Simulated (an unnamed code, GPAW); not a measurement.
## A script for Zn₂SeS (GLLB-SC)

These are simulated results from GPAW 26.7.0, not measurements. The cell was built from a prototype and was relaxed with r2SCAN in plane waves (unnamed code). It may be hypothetical. All runs are without spin polarisation.

Space group P-4m2 (No. 115), tetragonal; a = 3.909 Å, c = 5.523 Å in the conventional setting, 21.10 Å³ an atom. S is surrounded by 4 Zn at 2.35 Å; Zn is surrounded by 2 S at 2.35 Å and 2 Se at 2.43 Å; Se is surrounded by 4 Zn at 2.43 Å.

GLLB-SC is a model potential. Its fundamental gap is the Kohn-Sham gap plus a derivative discontinuity, which the script evaluates at the band edges among the listed k points. Its total energy isn't variational and serves nothing here.

The script, run.py:

```python
import json
from ase import Atoms
from gpaw import GPAW, PW, FermiDirac

atoms = Atoms(['S', 'Zn', 'Se', 'Zn'],
              cell=[[3.909068, 0.0, -0.0], [-0.0, 3.909068, 0.0], [-0.0, 0.0, 5.522662]],
              scaled_positions=[[-0.0, 0.0, -0.0], [0.0, 0.5, 0.762914], [0.5, 0.5, 0.5], [0.5, 0.0, 0.237086]],
              pbc=True)
calc = GPAW(mode=PW(400), xc='GLLBSC', kpts={'size': (4, 4, 4), 'gamma': True},
            occupations=FermiDirac(0.02), maxiter=100, legacy_gpaw=True, txt='gpaw.txt')
atoms.calc = calc
res = {'energy': atoms.get_potential_energy(force_consistent=True)}
res['electrons'] = calc.get_number_of_electrons()
res['k'] = calc.get_ibz_k_points().tolist()
res['levels'] = [calc.get_eigenvalues(kpt=i).tolist() for i in range(len(res['k']))]
points = [[0.0, 0.0, 0.0], [0.0, 0.5, 0.0], [0.5, 0.5, 0.0], [0.0, 0.0, 0.5], [0.0, 0.5, 0.5], [0.5, 0.5, 0.5]]
bands = calc.fixed_density(kpts=points, symmetry='off', nbands=round(res['electrons']) // 2 + 6, convergence={'bands': -2}, txt='bands.txt')
res['points'] = [bands.get_eigenvalues(kpt=i).tolist() for i in range(len(points))]
homo, lumo = bands.get_homo_lumo()
potential = calc.hamiltonian.xc.response.calculate_discontinuity_potential(homo, lumo)
res['discontinuity'] = bands.hamiltonian.xc.response.calculate_discontinuity(potential)
json.dump(res, open('results.json', 'w'))
print('free energy (eV):', round(res['energy'], 5))
```

Command: `python run.py`.

The log gpaw.txt, trimmed of paths, versions and times, then the last line on the terminal. An iter line gives the energy in eV and the logarithms of the changes of orbitals (plane waves alone) and density (c: converged):

```
___ ___ ___ _ _ _
 |   |   |_  | | | |

 | | | | | . | | | |

 |__ |  _|___|_____|  26.7.0
 |___|_|

Input parameters:
  kpts: {gamma: True,
         size: (4, 4, 4)}
  maxiter: 100
  mode: {ecut: 400.0,
         name: pw}
  occupations: {fixmagmom: False,
                name: fermi-dirac,
                width: 0.02}
  xc: GLLBSC

System changes: positions, numbers, cell, pbc, initial_charges, initial_magmoms

Initialize ...

species:
  S:
    name:    Sulfur
    Z:       16.0
    valence: 6
    core:    10
    charge:  0.0  # [|e|]
    compensation charges:
      type: gauss
      rc: 0.24  # [Å]
      lmax: 2
    cutoffs:
      filter: 1.77  # [Å]
      core: 1.66  # [Å]
    projectors
    | kind |    occ | energy [eV] | rcut [Å] |

    |------|--------|-------------|----------|

    |   3s |  2.000 |     -20.260 |    0.974 |

    |   3p |  4.000 |     -10.120 |    0.979 |

    |    s |        |       6.952 |    0.974 |

    |    p |        |      17.091 |    0.979 |

    |    d |        |       0.000 |    0.900 |

    Using partial waves for S as LCAO basis

  Zn:
    name:    Zinc
    Z:       30.0
    valence: 12
    core:    18
    charge:  0.0  # [|e|]
    compensation charges:
      type: gauss
      rc: 0.37  # [Å]
      lmax: 2
    cutoffs:
      filter: 2.14  # [Å]
      core: 2.23  # [Å]
    projectors
    | kind |    occ | energy [eV] | rcut [Å] |

    |------|--------|-------------|----------|

    |   4s |  2.000 |      -8.797 |    1.286 |

    |   4p |  0.000 |      -3.452 |    1.270 |

    |   3d | 10.000 |     -13.837 |    1.180 |

    |    s |        |      18.415 |    1.286 |

    |    p |        |      23.759 |    1.270 |

    |    d |        |      13.374 |    1.180 |

    Using partial waves for Zn as LCAO basis

  Se:
    name:    Selenium
    Z:       34.0
    valence: 6
    core:    28
    charge:  0.0  # [|e|]
    compensation charges:
      type: gauss
      rc: 0.27  # [Å]
      lmax: 2
    cutoffs:
      filter: 1.77  # [Å]
      core: 2.61  # [Å]
    projectors
    | kind |    occ | energy [eV] | rcut [Å] |

    |------|--------|-------------|----------|

    |   4s |  2.000 |     -19.929 |    0.847 |

    |   4p |  4.000 |      -9.440 |    1.005 |

    |    s |        |       7.282 |    0.847 |

    |    p |        |      17.771 |    1.005 |

    |    d |        |       0.000 |    0.847 |

    Using partial waves for Se as LCAO basis

Reference energy: -174541.841941  # eV

Spin-paired calculation

Convergence criteria:
 Maximum [total energy] change in last 3 cyles: 0.0005 eV / valence electron
 Maximum integral of absolute [dens]ity change: 0.0001 electrons / valence electron
 Maximum integral of absolute [eigenst]ate change: 4e-08 eV^2 / valence electron
 Maximum number of scf [iter]ations: 100
 (Square brackets indicate name in SCF output, whereas a 'c' in
 the SCF output indicates the quantity has converged.)

Symmetries present (total): 8

  ( 1  0  0)  ( 1  0  0)  ( 0  1  0)  ( 0  1  0)  ( 0 -1  0)  ( 0 -1  0)
  ( 0  1  0)  ( 0 -1  0)  ( 1  0  0)  (-1  0  0)  ( 1  0  0)  (-1  0  0)
  ( 0  0  1)  ( 0  0  1)  ( 0  0 -1)  ( 0  0 -1)  ( 0  0 -1)  ( 0  0 -1)

  (-1  0  0)  (-1  0  0)
  ( 0  1  0)  ( 0 -1  0)
  ( 0  0  1)  ( 0  0  1)

64 k-points: 4 x 4 x 4 Monkhorst-Pack grid + [1/8,1/8,1/8]
18 k-points in the irreducible part of the Brillouin zone
       k-points in crystal coordinates                weights
   0:     0.00000000    0.00000000    0.00000000          1/64
   1:     0.00000000    0.00000000    0.25000000          2/64
   2:     0.00000000    0.00000000    0.50000000          1/64
   3:     0.25000000    0.00000000    0.00000000          4/64
   4:     0.25000000    0.00000000    0.25000000          8/64
   5:     0.25000000    0.00000000    0.50000000          4/64
   6:     0.25000000    0.25000000    0.00000000          4/64
   7:     0.25000000    0.25000000    0.25000000          8/64
   8:     0.25000000    0.25000000    0.50000000          4/64
   9:     0.50000000    0.00000000    0.00000000          2/64
          ...
  17:     0.50000000    0.50000000    0.50000000          1/64

Wave functions: Plane wave expansion
  Cutoff energy: 400.000 eV
  Number of coefficients (min, max): 1496, 1556
  Pulay-stress correction: 0.000000 eV/Ang^3 (de/decut=0.000000)
  Using FFTW library
  ScaLapack parameters: grid=1x1, blocksize=None
  Wavefunction extrapolation:
    Improved wavefunction reuse through dual PAW basis

Occupation numbers: Fermi-Dirac:
  width: 0.0200  # eV

Eigensolver
   Davidson(niter=2)

Densities:
  Coarse grid: 20*20*27 grid
  Fine grid: 40*40*54 grid
  Total Charge: 0.000000

Density mixing:
  Method: separate
  Backend: msr1
  Linear mixing parameter: 0.05
  old densities: 10
  Width of damping distribution: 1.1
  Damping of long wavelength oscillations: 20

Hamiltonian:
  XC and Coulomb potentials evaluated on a 40*40*54 grid
  Using the GLLBSC Exchange-Correlation functional
  External potential:
    NoExternalPotential

XC parameters: GLLBSC functional being used consists of
  -----------------------------------------------------------------------
  | Weight | Module     | Description                                   |

  -----------------------------------------------------------------------
  |  1.000 | SCREENING  | GGA_X_PBE_SOL with 2 nearest neighbor stencil |

  |  1.000 | RESPONSE   | eps=0.0500 eV                                 |

  |  1.000 | XC         | GGA_C_PBE_SOL with 2 nearest neighbor stencil |

  -----------------------------------------------------------------------

Total number of cores used: 1

Number of atoms: 4
Number of atomic orbitals: 26
Number of bands in calculation: 26
Number of valence electrons: 36
Bands to converge: occupied

... initialized

Initializing position-dependent things.

Density initialized from atomic densities
Creating initial wave functions:
  26 bands from LCAO basis set

   .---------.
  /|         |

 * |         |

 |Zn         |

 | |   Se    |

 | |         |

 | |         |

 | .--Zn-----.
 |/         /
 S---------*
Positions:
   0 S      0.000000    0.000000    0.000000    ( 0.0000,  0.0000,  0.0000)
   1 Zn     0.000000    1.954534    4.213316    ( 0.0000,  0.0000,  0.0000)
   2 Se     1.954534    1.954534    2.761331    ( 0.0000,  0.0000,  0.0000)
   3 Zn     1.954534    0.000000    1.309346    ( 0.0000,  0.0000,  0.0000)

Unit cell:
           periodic     x           y           z      points  spacing
  1. axis:    yes    3.909068    0.000000   -0.000000    20     0.1955
  2. axis:    yes   -0.000000    3.909068    0.000000    20     0.1955
  3. axis:    yes   -0.000000    0.000000    5.522662    27     0.2045

  Lengths:   3.909068   3.909068   5.522662
  Angles:   90.000000  90.000000  90.000000

Effective grid spacing dv^(1/3) = 0.1984

iter:   1   -14.830966
iter:   2   -15.357268   -1.06  -1.25
iter:   3   -14.380940   -2.22  -1.14
iter:   4   -13.337365   -1.78  -1.44
iter:   5   -13.305662   -2.46  -1.47
iter:   6   -13.206542   -3.55  -1.71
iter:   7   -13.263158   -3.90  -1.63
iter:   8   -13.269215   -4.94  -1.70
iter:   9   -13.236450   -4.03  -1.73
iter:  10   -13.710603   -2.37  -1.63
iter:  11   -13.583220   -3.06  -2.39
iter:  12   -13.629290   -3.37  -2.49
iter:  13   -13.632781   -4.53  -3.13
iter:  14   -13.633799c  -5.14  -3.28
iter:  15   -13.630891c  -5.84  -3.61
iter:  16   -13.631372c  -6.57  -3.99
iter:  17   -13.631258c  -8.14c -4.65c

Converged after 17 iterations.

Energy contributions relative to reference atoms: (reference = -174541.841941)

Kinetic:        +98.397519
Potential:      -88.966125
External:        +0.000000
XC:             -23.644571
Entropy (-ST):   -0.000000
Local:           +0.581918
SIC:             +0.000000
--------------------------
Free energy:    -13.631258
Extrapolated:   -13.631258

GLLBSC response reference energy: 2.50999 eV (from HOMO)

Showing only first 2 kpts
 Kpt  Band  Eigenvalues  Occupancy
  0    16      2.50978    2.00000
  0    17      2.50978    2.00000
  0    18      4.51967    0.00000
  0    19      6.08163    0.00000

  1    16      2.13140    2.00000
  1    17      2.13140    2.00000
  1    18      5.69694    0.00000
  1    19      6.34230    0.00000

Fermi level: 3.46762

Gap: 2.010 eV
Transition (v -> c):
  (s=0, k=0, n=17, [0.00, 0.00, 0.00]) -> (s=0, k=0, n=18, [0.00, 0.00, 0.00])
No difference between direct/indirect transitions

free energy (eV): -13.63126
```

The gap in the log is over the mesh alone; results.json adds the listed points. GLLB-SC gives a gap of 2.82 eV (2.010 eV Kohn-Sham over the listed points plus 0.812 eV discontinuity). On the same cell, plane-wave PBE (unnamed code, 6×6×6 k points and the special points) gives a gap of 1.62 eV and r2SCAN a gap of 2.17 eV; on shared hosts these took about 13 and 30 core-seconds on the 4-atom cell. Semilocal gaps usually lie below measured ones.

Spin-orbit coupling is left out.
